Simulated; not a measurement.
# How an unstable ZrMo3 structure lowers its energy

Theory: DFT PBE, scalar-relativistic, plane waves, PAW. Settings: cutoff 420 eV, Γ-centred meshes no coarser than 0.19 Å⁻¹ for metals and 0.3 Å⁻¹ for insulators (2π included), Gaussian smearing.

The start was the Cu3Au (L1_2) type (Pm-3m, No. 221), relaxed within its symmetry. A cell of 8 atoms (2 times the primitive one) was then disturbed at random, relaxed without symmetry and relaxed once more on a fine mesh. The k mesh leaves about 4 meV/atom of noise in metals.

Before:

Space group Pm-3m (No. 221). a = 4.125 Å, b = 4.125 Å, c = 4.125 Å, α = 90.00°, β = 90.00°, γ = 90.00°
```tsv
atom	site	symmetry	x	y	z
Zr	1a	m-3m	0.0000	0.0000	0.0000
Mo	3c	4/mm.m	0.0000	0.5000	0.5000
```

After:

Space group P4/mmm (No. 123). a = 4.579 Å, b = 4.579 Å, c = 3.243 Å, α = 90.00°, β = 90.00°, γ = 90.00°
```
atom site symmetry x y z
  Zr    1a     4/mmm  0.0000  0.0000  0.0000
  Mo    2e mmm.  0.5000  0.0000  0.5000
  Mo    1c     4/mmm  0.5000  0.5000  0.0000
```

Problem. Is this a distortion of the same structure or a reconstruction, and what lowers the energy?

Solution. A distortion: the Zr–Mo network is kept, and Pm-3m (No. 221) becomes P4/mmm (No. 123). Zr–Zr bonds form, at 3.24 Å where the closest pair was 4.13 Å apart; each Mo has on average 10 Mo contacts in place of 8, longer on average (2.92 → 3.01 Å).

Problem. What does it gain?

Solution. 460 meV/atom, with the volume going from 17.55 to 17.00 Å³/atom. Against the elements the energy goes from 0.48 to 0.02 eV/atom, so the compound stays hypothetical.

Cost: 4 runs of about 18 core-minutes in all, on Arm Neoverse V1 (shared hosts).